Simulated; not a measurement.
The cell is Rb2O built on the antifluorite prototype; cell and atoms were relaxed with r2SCAN. The symmetry is Fm-3m (No. 225, cubic); a = 6.749 Å in the conventional setting, 25.62 Å³ an atom. O has 8 Rb at 2.92 Å; Rb has 4 O at 2.92 Å.

```
O Rb
1.0
     0.00000    3.37467    3.37467
     3.37467    0.00000    3.37467
     3.37467    3.37467    0.00000
O Rb
1 2
Direct
  0.00000 0.00000 0.00000
  0.25000 0.25000 0.25000
  0.75000 0.75000 0.75000
```

3 runs of the program on this cell differ in the functional (and in the settings that go with it). Levels are in eV from each run's valence top; v1 is the last filled band, c1 the first empty one.

Run A, mean stress +0.2 GPa (compression positive):
```
point      v5     v3     v1    c1    c2    c3
    Γ  -10.71  -0.68  -0.68  3.40  6.65  6.65
    X  -10.52  -0.78   0.00  4.67  7.61  7.76
    U  -10.72  -0.52  -0.09  4.90  7.65  7.99
    L  -11.30  -0.32  -0.29  5.48  8.09  8.09
```

Run B, mean stress +2.1 GPa (compression positive):
```
point      v5     v3     v1     c1     c2     c3
    Γ  -11.67  -0.70  -0.70   9.55  13.57  13.57
    X  -11.43  -0.76   0.00  10.73  14.46  14.86
    U  -11.67  -0.51  -0.10  10.94  14.66  14.89
    L  -12.33  -0.32  -0.29  11.49  14.83  14.83
```

Run C, mean stress +0.1 GPa (compression positive):
```
point      v5     v3     v1    c1    c2    c3
    Γ  -10.77  -0.68  -0.68  3.69  6.96  6.96
    X  -10.58  -0.78   0.00  4.96  7.93  8.08
    U  -10.79  -0.52  -0.09  5.19  7.97  8.31
    L  -11.36  -0.32  -0.29  5.77  8.41  8.41
```

Question: Match the runs to DDH-PBE0, PBE0, Hartree-Fock.

Answer: A is PBE0, B is Hartree-Fock, C is DDH-PBE0. In order of the gap: PBE0 3.40, DDH-PBE0 3.69, Hartree-Fock 9.55 eV.

Calculated for a static, non-magnetic cell.

The program warns that its thresholds are loose for a hybrid's stress.

The meshes of the hybrids are coarse, so their gaps aren't converged to the digits shown.

Time and hardware: 7 timed runs behind this (inputs of 3 atoms) took 3.2 to 56 s of wall time each (median 34 s), on 2 threads (processor not recorded). Of these: PBE band structure, 3.2 s; PBE relaxation, 9.9 s; r2SCAN relaxation, 11 s; PBE0 single point, 42 s. Each time covers all that its run computed. The program was a development build.
